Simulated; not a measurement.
Two states of VO

```yaml
crystal:
  lattice:
    - [4.37154, 2.18577, 2.18577]
    - [2.18577, 4.37154, 2.18577]
    - [2.18577, 2.18577, 4.37154]
  atoms:
    - { symbol: V, position: [0.00000, 0.00000, 0.00000] }
    - { symbol: V, position: [0.50000, 0.50000, 0.50000] }
    - { symbol: O, position: [0.25000, 0.25000, 0.25000] }
    - { symbol: O, position: [0.75000, 0.75000, 0.75000] }
```

Single point with PBE, with U_eff = 6.82 eV on V d (all-electron-ortho-atomic projectors). Cutoff 420 eV, PAW datasets, 7×7×7 Γ-centred k mesh, fermi-dirac filling (width 0.0375 eV).

State A: V1 up, V2 down (collinear spin). State B: V1 up, V2 up (collinear spin).

Task: Compare the two self-consistent states.

Result: State A is lower by 66.8 meV an atom at zero smearing.

| state | free energy (meV/atom) | largest moment in a small sphere (μB) | net moment (μB/cell) | gap on mesh (eV) | pressure (GPa) | largest force (eV/Å) |
| --- | --- | --- | --- | --- | --- | --- |
| A | 0.0 | 2.32 | 0.00 | 3.58 | 14.0 | 0.00 |
| B | 66.8 | 2.33 | 6.00 | 2.62 | 17.2 | 0.00 |

Origin: a known structure type with other elements, at an estimated volume, so it need not be a known compound. Caveats: atoms or cell far from equilibrium; an odd or shifted mesh can miss the band edges, so this level's true gap may be smaller.

Cost: of two timed runs behind this (inputs of 4 atoms), the shorter took 25 s of wall time and the longer 28 s, on one thread (processor not recorded). The program was a development build.
